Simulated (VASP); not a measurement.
# Si2Ge (P4_2/mnm) in VASP: a series of runs, part 2 of 2

VASP 6.6.1.

### 4 Relaxation of cell and atoms, PBE

This run uses another cell than the first one, of 17.85 Å³/atom, 1.136 times its volume.

File INCAR:

```
SYSTEM = Si2Ge
PREC = Normal
ENCUT = 520
EDIFF = 1E-4
ISMEAR = 0
SIGMA = 0.15
LREAL = .False.
LASPH = .True.
NELM = 60
ALGO = Fast
ISIF = 3
LWAVE = .False.
LCHARG = .False.
GGA = PE
IBRION = 2
NSW = 24
EDIFFG = -0.08
```

File KPOINTS:

```
regular mesh
0
Gamma
  4 4 4
  0 0 0
```

File POSCAR:

```
Si2Ge
1.0
    4.9472023600      0.0000000000      0.0000000000
    0.0000000000      4.9472023600      0.0000000000
    0.0000000000      0.0000000000      4.3769046300
Si Ge
4 2
Direct
    0.6846354300      0.6846354300      0.5000000000
    0.3153645700      0.3153645700      0.5000000000
    0.3153645700      0.6846354300      0.5000000000
    0.6846354300      0.3153645700      0.5000000000
    0.0000000000      0.0000000000      0.7408699600
    0.0000000000      0.0000000000      0.2591300400
```

Potentials or basis: VASP PAW PBE potentials, release 64 (Si, Ge_d).

On the command line:

```
$ cat potpaw_PBE.64/Si/POTCAR potpaw_PBE.64/Ge_d/POTCAR > POTCAR
$ mpirun -np 1 vasp_std > vasp.out
```

OUTCAR:

```text
SYSTEM = Si2Ge
   PREC = Normal
   ENCUT = 520
   EDIFF = 1E-4
   ISMEAR = 0
   LREAL = .False.
   LASPH = .True.
   NELM = 60
   ISIF = 3
   GGA = PE
   IBRION = 2
   NSW = 24
   EDIFFG = -0.08

 ion  position               nearest neighbor table
   1  0.685  0.685  0.500-   3 1.83   4 1.83   5 2.45   6 2.45   2 2.58   4 3.12   3 3.12
   2  0.315  0.315  0.500-   3 1.83   4 1.83   5 2.45   6 2.45   1 2.58   3 3.12   4 3.12
   3  0.315  0.685  0.500-   1 1.83   2 1.83   5 2.45   6 2.45   4 2.58   2 3.12   1 3.12
   4  0.685  0.315  0.500-   1 1.83   2 1.83   5 2.45   6 2.45   3 2.58   2 3.12   1 3.12
   5  0.000  0.000  0.741-   6 2.11   6 2.27   2 2.45   3 2.45   4 2.45   1 2.45
   6  0.000  0.000  0.259-   5 2.11   5 2.27   3 2.45   4 2.45   1 2.45   2 2.45

  LATTYP: Found a simple tetragonal cell.
 ALAT       =     4.9472023600
 C/A-ratio  =     0.8847231852

  Lattice vectors:

 A1 = (   4.9472023600,   0.0000000000,   0.0000000000)
[... 828 lines left out ...]
[... ionic steps 4 to 19 ...]

--------------------------------------- Ionic step       20  -------------------------------------------

 number of electron      43.9999828 magnetization

------------------------ aborting loop because EDIFF is reached ----------------------------------------
[... 75 lines left out ...]
--------------------------------------- Ionic step       22  -------------------------------------------

 number of electron      43.9999808 magnetization

 Free energy of the ion-electron system (eV)
  ---------------------------------------------------
  ext. energy  EPLUGINS =         0.00000000
  ---------------------------------------------------
  free energy    TOTEN  =       -27.80079089 eV

  energy without entropy =      -27.77611092  energy(sigma->0) =      -27.78845091

 E-fermi :   3.7756     XC(G=0):  -8.2035

 val. band max:        3.7722877046   @ k =   0.2500   0.2500   0.5000
 cond. band min:       3.9136240272   @ k =   0.2500   0.2500   0.2500
 fundamental gap:      0.1413363226
 Fermi energy:         3.7756014561

 k-point     1 :       0.0000    0.0000    0.0000
  band No.  band energies     occupation
      1     -21.0774      2.00000
      2     -21.0367      2.00000
      3     -21.0367      2.00000
      4     -20.9902      2.00000
      5     -20.9902      2.00000
      6     -20.9848      2.00000
[... 544 lines left out ...]
  FREE ENERGIE OF THE ION-ELECTRON SYSTEM (eV)
  ---------------------------------------------------
  free  energy   TOTEN  =       -27.8007908934 eV

  energy  without entropy=      -27.7761109195  energy(sigma->0) =      -27.78845091

 reached required accuracy - stopping structural energy minimisation
```

OSZICAR:

```text
N       E                     dE             d eps       ncg     rms          rms(c)
DAV:   1     0.357299014095E+03    0.35730E+03   -0.21374E+04  1100   0.333E+03
DAV:   2     0.377279733625E+02   -0.31957E+03   -0.31408E+03   976   0.713E+02
DAV:   3    -0.164155462825E+02   -0.54144E+02   -0.53052E+02  1134   0.182E+02
[... 204 lines left out ...]
DAV:   1    -0.278128048892E+02   -0.12268E-01   -0.67234E-01  1390   0.769E+00    0.662E-01
RMM:   2    -0.278037199194E+02    0.90850E-02   -0.19905E-02  1139   0.152E+00    0.354E-01
RMM:   3    -0.278008608255E+02    0.28591E-02   -0.12107E-02  1167   0.110E+00    0.575E-02
RMM:   4    -0.278007226049E+02    0.13822E-03   -0.21708E-03  1087   0.513E-01    0.343E-02
RMM:   5    -0.278007908934E+02   -0.68289E-04   -0.83943E-04   855   0.227E-01
  22 F= -.27800791E+02 E0= -.27788451E+02  d E =-.285723E-03
```

CONTCAR:

```text
Si2Ge
   1.00000000000000
     5.1440259957556886   -0.0000000000000000    0.0000000000000000
    -0.0000000000000000    5.1440259957556886    0.0000000000000000
     0.0000000000000000   -0.0000000000000000    6.0040313206402551
  Si              Ge
     4     2
Direct
     0.7282521127890754    0.7282521127890754    0.5000000000000000
     0.2717478872109245    0.2717478872109245    0.5000000000000000
     0.2717478872109245    0.7282521127890754    0.5000000000000000
     0.7282521127890754    0.2717478872109245    0.5000000000000000
     0.0000000000000000    0.0000000000000000    0.7737633324811646
     0.0000000000000000    0.0000000000000000    0.2262366675188356

  0.00000000E+00  0.00000000E+00  0.00000000E+00
  0.00000000E+00  0.00000000E+00  0.00000000E+00
  0.00000000E+00  0.00000000E+00  0.00000000E+00
  0.00000000E+00  0.00000000E+00  0.00000000E+00
  0.00000000E+00  0.00000000E+00  0.00000000E+00
  0.00000000E+00  0.00000000E+00  0.00000000E+00
```

It took 4.3 min on 1 thread of Intel Xeon Platinum 8559C (Emerald Rapids), shared host; peak memory 0.18 GiB.

What came out:

```yaml
Free_energy: -27.8008 eV
Relaxed_volume: 26.48 Å³/atom
Relaxed_cell: a = 5.144 Å, b = 5.144 Å, c = 6.004 Å, α = 90.00°, β = 90.00°, γ = 90.00°
Space_group_after_relaxing_to_0.05_Å: P4/mmm (No. 123)
Energy_gained_by_relaxing: 2029.6 meV/atom
Ionic_steps: 22
Pressure_after_relaxing: 0.3 GPa
Largest_force_after_relaxing: 0.072 eV/Å
Band_gap_on_the_k_mesh: none (metal or under the smearing width)
```

Forces in eV/Å, atoms in the order of the input:
```
Si  -0.043 -0.043  0.000
Si   0.043  0.043  0.000
Si   0.043 -0.043  0.000
Si  -0.043  0.043  0.000
Ge   0.000  0.000  0.072
Ge   0.000  0.000 -0.072
```

The path:
```
step  energy change (eV)  largest force (eV/Å)  pressure (GPa)  volume (Å³)
   1              0.0000               15.9894           62.59       107.12
   2             -7.8618                9.5379           -1.24       254.19
   3             -8.2267                8.6661           -0.08       241.92
   4             -8.3845                8.1399           -0.36       234.42
   5             -9.6587                2.7535            2.88       162.77
   6             -9.8695                1.7517           12.27       133.07
   7             -9.8763                1.3967            6.73       146.48
   8             -9.9060                1.5381            7.81       142.91
   9            -11.2382                0.7911           -2.68       169.67
  10            -11.2441                0.7794           -3.12       171.36
  11            -11.7537                0.7134           -1.31       162.51
  12            -11.7487                1.9972            6.14       145.51
  13            -12.0014                0.1875           -0.44       156.43
  14            -12.0358                0.6770            2.90       150.99
  15            -12.0574                0.3119            1.90       153.00
  16            -12.1405                0.5483            0.65       157.09
  17            -12.1411                0.5718            0.38       157.55
  18            -12.1755                0.1635            0.05       160.31
  19            -12.1775                0.1275            0.15       159.82
  20            -12.1774                0.0907           -0.44       159.92
  21            -12.1775                0.1056           -0.31       159.87
  22            -12.1778                0.0719            0.28       158.87
```

Final structure:
```
Si Ge
1.0
     5.14403    0.00000    0.00000
     0.00000    5.14403    0.00000
     0.00000    0.00000    6.00403
Si Ge
4 2
Cartesian
  3.7461 3.7461 3.0020
  1.3979 1.3979 3.0020
  1.3979 3.7461 3.0020
  3.7461 1.3979 3.0020
  0.0000 0.0000 4.6457
  0.0000 0.0000 1.3583
```

Caveat: the volume moved by over 15 % at a fixed basis, so the end points are rough; the relaxation stopped at a loose force limit of 0.08 eV/Å, so its end isn't a converged minimum.

### 5 Summary

```tsv
k mesh	gap on the mesh (eV)	pressure (GPa)	relaxed volume (Å³/atom)	largest force (eV/Å)
4 × 4 × 5	none	-0.1	21.47	-
8 × 8 × 8	none	0.1	18.13	0.05
4 × 4 × 4	none	0.3	26.48	0.07
```

Alike in all rows: task relaxation of cell and atoms; level PBE; potentials or basis VASP PAW PBE potentials, release 64 (Si, Ge_d); no spin polarisation; cell relaxed; cutoff (eV) 520; smearing gaussian 0.15 eV.

Caveats: the volume moved by over 15 % at a fixed basis, so the end points are rough; the relaxation stopped at a loose force limit of 0.08 eV/Å, so its end isn't a converged minimum.

Absolute energies hang on the potentials; compare differences alone.
